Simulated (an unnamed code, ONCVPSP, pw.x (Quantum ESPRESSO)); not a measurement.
## What a changed setting does to a pw.x run (bcc W)

Potential: optimised norm-conserving Vanderbilt (ONCV), ONCVPSP 4.0.1.1 (patched build), PBE; core [Kr] 4d10 4f14, reference 5s2 5p6 5d4.5 6s1.5; waves: 5s+6s: rc 1.65 bohr, ncon 4, nbas 6, qcut 6.4 1/bohr, 3 projectors, debl 1.9 Ha; 5p: rc 1.90 bohr, ncon 4, nbas 8, qcut 7.2 1/bohr, 2 projectors, debl 1.8 Ha; 5d: rc 2.40 bohr, ncon 4, nbas 9, qcut 7 1/bohr, 2 projectors, debl 2.8 Ha; local part: polynomial inside 1.20 bohr (lpopt 5, dvloc0 0 Ha); core correction: none.

The reference run (k-mesh 14³, cutoffs 60/240 Ry, Fermi–Dirac 0.01 Ry, mixing_beta 0.4, conv_thr 1e-9, no spin) gives -3.42 GPa at 16.130 Å³/atom, where all-electron LAPW gives 0.30 GPa. This run, with its own iteration cap, changes k-mesh points per axis to 1, a wrong or extreme entry chosen on purpose.

```
&control
  calculation='scf', prefix='x', pseudo_dir='./', outdir='./tmp', tstress=.true., disk_io='none'
/
&system
  ibrav=0, nat=1, ntyp=1, ecutwfc=60, ecutrho=240, nbnd=15,
  occupations='smearing', smearing='fd', degauss=0.01
/
&electrons
  conv_thr=1e-09, mixing_beta=0.4, electron_maxstep=70
/
ATOMIC_SPECIES
W 1.0 W.UPF
CELL_PARAMETERS angstrom
  -1.59168867 1.59168867 1.59168867
  1.59168867 -1.59168867 1.59168867
  1.59168867 1.59168867 -1.59168867
ATOMIC_POSITIONS crystal
W 0.0000 0.0000 0.0000
K_POINTS automatic
1 1 1 0 0 0
```

```bash
pw.x < W.scf.in > W.scf.out
```

Q: How does the run end?

A: It converges in 7 iterations; the free energy moves by -685.1 meV/atom and the pressure by +119.10 GPa. The result is not a property of the crystal.

```
Message from routine setup:
     using ibrav=0 with symmetry is DISCOURAGED, use correct ibrav instead
     lattice parameter (alat)  =       5.2098  a.u.
     unit-cell volume          =     108.8506 (a.u.)^3
     number of electrons       =        14.00
     number of Kohn-Sham states=           15
     kinetic-energy cutoff     =      60.0000  Ry
     charge density cutoff     =     240.0000  Ry
     scf convergence threshold =      1.0E-09
     Exchange-correlation= PBE
     number of k points=     1  Fermi-Dirac smearing, width (Ry)=  0.0100
     iteration #  1     ecut=    60.00 Ry     beta= 0.40
     total energy              =    -137.31671390 Ry
     estimated scf accuracy    <       0.09530296 Ry
     iteration #  2     ecut=    60.00 Ry     beta= 0.40
     total energy              =    -137.31549624 Ry
     estimated scf accuracy    <       0.03395402 Ry
     iteration #  3     ecut=    60.00 Ry     beta= 0.40
     total energy              =    -137.31568393 Ry
     estimated scf accuracy    <       0.00001561 Ry
     iteration #  4     ecut=    60.00 Ry     beta= 0.40
     total energy              =    -137.31569412 Ry
     estimated scf accuracy    <       0.00000473 Ry
     iteration #  5     ecut=    60.00 Ry     beta= 0.40
     total energy              =    -137.31569468 Ry
     estimated scf accuracy    <       0.00000042 Ry
     iteration #  6     ecut=    60.00 Ry     beta= 0.40
     total energy              =    -137.31569470 Ry
     estimated scf accuracy    <       0.00000003 Ry
     iteration #  7     ecut=    60.00 Ry     beta= 0.40
     the Fermi energy is    21.8669 ev
!    total energy              =    -137.31569471 Ry
     estimated scf accuracy    <          1.7E-10 Ry
     smearing contrib. (-TS)   =      -0.03819085 Ry
     The total energy is F=E-TS. E is the sum of the following terms:
     one-electron contribution =     -21.29370782 Ry
     hartree contribution      =      18.19466261 Ry
     xc contribution           =     -15.60731754 Ry
     ewald contribution        =    -118.57114110 Ry
     convergence has been achieved in   7 iterations
          total   stress  (Ry/bohr**3)                   (kbar)     P=     1156.82
     Message from routine punch:
     Nothing written, as per user request (disk_io='none')
```

The run took about 0.7 s on one core of a shared host (AMD EPYC 9R45 96-Core Processor, 96 threads, 376 GiB, load 17).

The version of Quantum ESPRESSO was 7.5.
